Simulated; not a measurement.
# Ionic part of the dielectric constant of CdO, mode by mode

Computed with DFT PBE, scalar-relativistic, plane waves, PAW. Plane waves to 420 eV; Γ-centred k mesh 6×6×6; fixed occupations. No spin polarisation. Phonons by linear response, acoustic sum rule imposed.

Space group Pm-3n (No. 223), cubic, a = 6.288 Å. Around Cd lie 4 O at 2.22 Å; around O lie 4 Cd at 2.22 Å.

The cell was found from a structure generator's guess, not taken from experiment. The run warned that its linear response isn't converged on this k mesh, so dielectric tensors, Born charges and infrared intensities are rough, and the frequencies may be too.

The primitive cell has V = 248.58 Å³ and ε∞,yy = 6.298. Each polar mode adds Δε = (4.92064×10⁷/V)·S/ν² along y, with S its oscillator strength in e²/amu, ν in cm⁻¹ and V in Å³.

Q: From these modes, find each Δε and ε0,yy.
```csv
ν (cm⁻¹),S_yy (e²/amu)
66.66,0.02406
325.09,1.824
371.45,0.4749
```

A:
| ν (cm⁻¹) | Δε |
| --- | --- |
| 66.66 | 1.07 |
| 325.09 | 3.42 |
| 371.45 | 0.68 |

The sum is 5.17, so ε0,yy = 11.47; the run's tensor has 11.47.

Q: Where do the longitudinal modes lie for a wave vector along y?

A: At 69.95, 358.18, 433.50 cm⁻¹. The Lyddane–Sachs–Teller product Π(ν_LO/ν_TO)² = 1.82 agrees with ε0/ε∞ = 1.82.

Timing: the PBE phonon run behind this took 9.3 min of wall time on 4 threads of Arm Neoverse V2, with a peak memory of 5.5 GiB. Launch command: `dft run input.yaml --threads 4 --pin off --max-ram 8192MiB --backend cpu --events-out ev --progress --plain --runs-dir out`. The host was shared, so the time is rough. The program was a development build.
